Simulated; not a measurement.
Two states of EuSi₂Rh₃

```
Si Eu Rh
1.0
     6.02625    0.06258   -0.03865
    -2.95893    5.25073    0.13139
    -0.02005    0.06714    3.16343
Si Eu Rh
2 1 3
Direct
  0.34958 0.67536 0.00742
  0.67182 0.33851 0.01224
  0.99857 0.99501 0.97709
  0.50108 0.99684 0.48162
  0.49096 0.49134 0.51427
  0.01836 0.50744 0.51033
```

Level: r2SCAN; 500 eV; 4×4×6 (shifted by 0.5, 0, 0.5 steps) mesh; methfessel-paxton occupations (width 0.021 eV); the program, fixed geometry.

State A: Eu3 up (collinear spin). State B: no moments (no spin polarisation).

Task: Compare the two self-consistent states.

Result: State A is lower by 1255.7 meV an atom at zero smearing.

```json
{"state": "A", "free energy (meV/atom)": "0.0", "largest moment in a small sphere (μB)": "6.86", "net moment (μB/cell)": "6.93", "gap on mesh (eV)": "metal", "pressure (GPa)": "2.3", "largest force (eV/Å)": "1.08"}
{"state": "B", "free energy (meV/atom)": "1255.7", "largest moment in a small sphere (μB)": "0.00", "net moment (μB/cell)": "0.00", "gap on mesh (eV)": "metal", "pressure (GPa)": "0.7", "largest force (eV/Å)": "1.11"}
```

Origin: a cell with some sites substituted, so it need not be a known compound. Caveats: the k mesh is coarse if the cell is a metal; f shells without a U or exact exchange are poorly placed; open f shell without moments.

Cost: of two timed runs behind this (inputs of 6 atoms), the shorter took 93 s of wall time and the longer 2.7 min, on one thread of Intel Xeon Platinum 8559C (Emerald Rapids). Launch command: `dft run input.yaml --threads 1 --pin off --max-ram 2560MiB --backend cpu --events-out ev --progress --plain --runs-dir out`. The hosts were shared with other jobs. The program was a development build.
